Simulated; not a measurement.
# Relaxing Si3Sb

These are results of an electronic-structure code, DFT r2SCAN, scalar-relativistic, plane waves, PAW, not measurements. Cutoff 500 eV, Γ-centred k mesh, Gaussian smearing, no spin polarisation in the final step.

Si3Sb was placed on the anti-BiF3 (D0_3) structure type (Fm-3m, No. 225), with Sb in place of Bi, Si in place of F, at a guessed volume.

```
Si Sb
1.0
     0.00000    3.46034    3.46034
     3.46034    0.00000    3.46034
     3.46034    3.46034    0.00000
Si Sb
3 1
Direct
  0.50000 0.50000 0.50000
  0.25000 0.25000 0.25000
  0.75000 0.75000 0.75000
  0.00000 0.00000 0.00000
```

Cell and atoms relax at zero pressure; the relaxation can't lower the symmetry of the start. After a coarse first stage the cell is made exact in the group found at 0.06 Å.

Energies over the elements count from the elements' standard structures at the same level, with no empirical corrections.

Task: Which crystal results?

Result: It keeps Fm-3m (No. 225). The result has the BiF3 (D0_3) structure. Conventional cell: a = 6.600 Å. Si on Wyckoff site b (1 atom of the primitive cell) is coordinated by 8 Si at 2.86 Å and 6 Sb at 3.30 Å; Si on Wyckoff site c (2 atoms of the primitive cell) is coordinated by 4 Sb at 2.86 Å, 4 Si at 2.86 Å and 6 Si at 3.30 Å; around Sb lie 8 Si at 2.86 Å and 6 Si at 3.30 Å.

Space group Fm-3m (No. 225). a = 6.600 Å, b = 6.600 Å, c = 6.600 Å, α = 90.00°, β = 90.00°, γ = 90.00°
```json
{"atom": "Si", "site": "4b", "symmetry": "m-3m", "x": "0.5000", "y": "0.0000", "z": "0.0000"}
{"atom": "Si", "site": "8c", "symmetry": "-43m", "x": "0.2500", "y": "0.7500", "z": "0.7500"}
{"atom": "Sb", "site": "4a", "symmetry": "m-3m", "x": "0.0000", "y": "0.0000", "z": "0.0000"}
```

Task: What are its volume, energy, density and gap?

Result: The volume per atom is 17.97 Å³ and the density is 4.76 g/cm³. The energy over the elements is 0.86 eV/atom and the gap on the 12×12×12 mesh is 0 eV (a metal).

The final run used a 12×12×12 mesh on its 4-atom cell and 0.10 eV smearing. For metals, differences of a few meV/atom aren't resolved. Spin–orbit coupling is left out. A structure relaxed within its symmetry needn't be a true minimum.

Cost: 3 runs of about 1.3 core-minutes in all, on Arm Neoverse V2 (shared hosts).